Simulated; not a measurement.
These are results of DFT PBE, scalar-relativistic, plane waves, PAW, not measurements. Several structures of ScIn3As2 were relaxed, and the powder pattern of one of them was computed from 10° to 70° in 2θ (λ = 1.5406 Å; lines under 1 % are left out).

Cu Kα1 powder pattern (kinematic, no thermal factors).
```csv
2θ (°),relative intensity
17.11,21
17.75,59
24.75,18
31.01,5
34.61,52
35.62,94
35.95,47
39.16,16
40.07,100
47.15,3
48.20,9
50.77,34
51.51,4
53.00,1
56.35,2
58.19,22
60.69,9
62.68,17
64.63,24
65.72,23
67.41,3
67.62,3
```

Question: Which structure gives it?
A. Space group P4/mmm (No. 123), tetragonal, a = 5.685 Å, c = 8.082 Å. Sc is surrounded by 4 In at 2.84 Å; In on a site of symmetry mmm has 2 Sc at 2.84 Å and 4 As at 3.20 Å; As has 1 In at 2.57 Å, 1 As at 2.94 Å and 4 In at 3.20 Å; 1 more site not described.
B. Space group P6/mmm (No. 191), hexagonal, a = 5.764 Å, c = 5.179 Å. Sc is surrounded by 6 As at 3.33 Å; In is surrounded by 4 In at 2.88 Å and 4 As at 3.08 Å; As is surrounded by 6 In at 3.08 Å, 3 As at 3.33 Å and 3 Sc at 3.33 Å.
C. Space group Cmmm (No. 65), orthorhombic, a = 6.000 Å, b = 14.021 Å, c = 3.903 Å. Sc has 6 In at 3.00–3.08 Å; In on a site of symmetry m2m has 1 As at 2.72 Å, 2 As at 3.04 Å and 2 Sc at 3.08 Å; As is surrounded by 3 In at 2.72–2.73 Å and 2 In at 3.04 Å; 1 more site not described.

Answer: B. Its strongest line, at 2θ = 40.07°, has d = λ/(2 sin θ) = 2.248 Å and is the (2 0 1) reflection of the conventional P6/mmm cell with a = 5.764 Å, c = 5.179 Å. The others have their strongest lines at 10.9° (A); 29.8° (C).

The cells needn't be stable.
